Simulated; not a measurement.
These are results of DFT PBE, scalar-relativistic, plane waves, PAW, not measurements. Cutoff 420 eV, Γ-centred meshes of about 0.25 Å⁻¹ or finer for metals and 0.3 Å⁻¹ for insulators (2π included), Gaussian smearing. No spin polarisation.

Relaxed structures of SiB, with energies over the first row. Coordination counts B atoms around Si (those within 1.25 times the shortest such distance or 1.15 times the sum of covalent radii; a slash parts the counts of unlike sites).

```csv
#,form,sites,V (Å³/atom),coordination,ΔE (meV/atom)
1,P-6m2,"Si 2g, 2h; B 2i, 2h",14.9,Si 3/4,0
2,P-6m2,Si 2i; B 2h,13.0,Si 3,39
3,I4/mmm,Si 4e; B 4e,10.1,Si 5,133
```

A further structure, relaxed alike:

```cif
data_structure
_symmetry_space_group_name_H-M 'P6_3mc'
_symmetry_Int_Tables_number 186
_cell_length_a 3.1807
_cell_length_b 3.1807
_cell_length_c 5.8443
_cell_angle_alpha 90.000
_cell_angle_beta 90.000
_cell_angle_gamma 120.000
_cell_volume 51.20
loop_
_atom_site_label
_atom_site_type_symbol
_atom_site_symmetry_multiplicity
_atom_site_Wyckoff_symbol
_atom_site_fract_x
_atom_site_fract_y
_atom_site_fract_z
_atom_site_occupancy
Si1 Si 2 b 0.66667 0.33333 0.51759 1
B1 B 2 b 0.66667 0.33333 0.85741 1
```

**Question.** Place it among the others.

**Answer.** It falls between rows 2 and 3, 53 meV/atom above row 1, with space group P6_3mc (No. 186) and 12.8 Å³/atom; it is of the wurtzite type. Counting B atoms around Si, this cell has Si 4 and row 1 has Si 3/4. Row 1 holds B–B pairs (shortest 1.63 Å); in this cell the shortest B–B distance is 3.18 Å. Si is surrounded by 4 B at 1.99–2.06 Å; B has 4 Si at 1.99–2.06 Å.

Even the lowest cell shown lies +0.33 eV/atom against the elements' standard structures at this level. For metals, differences of a few meV/atom aren't resolved. Weakly bound directions are ill-defined at this level, which has no dispersion term (P-6m2 at 14.9 Å³/atom), and this can change margins and order among such cells. With atoms moved at random, the further cell (by 135 meV/atom) fell into a lower structure and row 2 came back. Row 1 and row 3 had no clear such test and can be saddle points. Some structure types and database cells were kept out of the candidates from the start, so a known form may be missing.

Run times: 4 of the runs behind this (PBE cell relaxation; inputs of 4 to 8 atoms) took 21 s to 2 min of wall time each, on one thread of Intel Xeon Platinum 8375C (Ice Lake). Launch command: `dft run input.yaml --threads 1 --pin off --max-ram 2560MiB --backend cpu --events-out ev --progress --plain --runs-dir out`. The hosts were shared, and the program was a development build.
